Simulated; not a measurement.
The system is GaF.

```
Ga F
1.0
     2.88766    0.00000    0.00000
     0.00000    2.88766    0.00000
     0.00000    0.00000    3.91613
Ga F
1 1
Direct
  0.00000 0.00000 0.00000
  0.50000 0.50000 0.50000
```

The cell was built by a generator and needn't be a form met in nature.

```yaml
Program: an electronic-structure code
Task: relaxation of cell and atoms
Functional: RPBE
Dispersion: D4
Potentials_or_basis: built-in PAW
Cutoff: "420 eV (not typed: the program's choice for these potentials)"
k_mesh: 9 × 9 × 7
Occupations: fermi-dirac, width 0.05 eV
Spin: no spin polarisation
```

At the start: volume 16.33 Å³/atom.

Q: How do energy, volume and symmetry change on relaxing?

A: It ends after 15 steps and the volume is 15.51 Å³/atom (-5.0 %); space group Pm-3m (No. 221, to 0.05 Å).

Step by step:
```tsv
step	energy change (eV)	largest force (eV/Å)	volume (Å³)
1	0.0000	0.0000	32.65
2	-0.1337	0.0000	31.13
3	-0.2131	0.0000	30.02
4	-0.2561	0.0000	30.14
5	-0.2639	0.0000	30.69
6	-0.2644	0.0000	30.57
7	-0.2644	0.0000	30.54
8	-0.2751	0.0000	30.54
9	-0.2780	0.0000	30.81
10	-0.2778	0.0000	30.92
11	-0.2794	0.0000	30.92
12	-0.2794	0.0000	30.99
13	-0.2796	0.0000	30.99
14	-0.2796	0.0000	31.03
15	-0.2796	0.0000	31.03
```

Final structure:
```xyz
2
Lattice="3.1445 0.0000 0.0000 0.0000 3.1445 0.0000 0.0000 0.0000 3.1380" Properties=species:S:1:pos:R:3 pbc="T T T"
Ga    0.0000    0.0000    0.0000
F     1.5723    1.5723    1.5690
```

Caveat: the plane-wave basis is chosen anew once the cell has moved, so the energies of steps on either side of that aren't comparable; the pressure holds a Pulay correction of +0.4 GPa for the finite cutoff; the PAW data sets come from PBE, with cores solved anew for the run's functional, which leaves a small shift of forces and pressure.

Timing: the RPBE+D4 cell relaxation behind this (2 atoms in its input) took 15 s of wall time on 2 threads of Arm Neoverse V2, with a peak memory of 0.31 GiB. The command was `dft run input.yaml --threads 2 --pin off --max-ram 5632MiB --backend cpu --events-out ev --progress --plain --runs-dir out`. The host was shared, and the program was a development build.
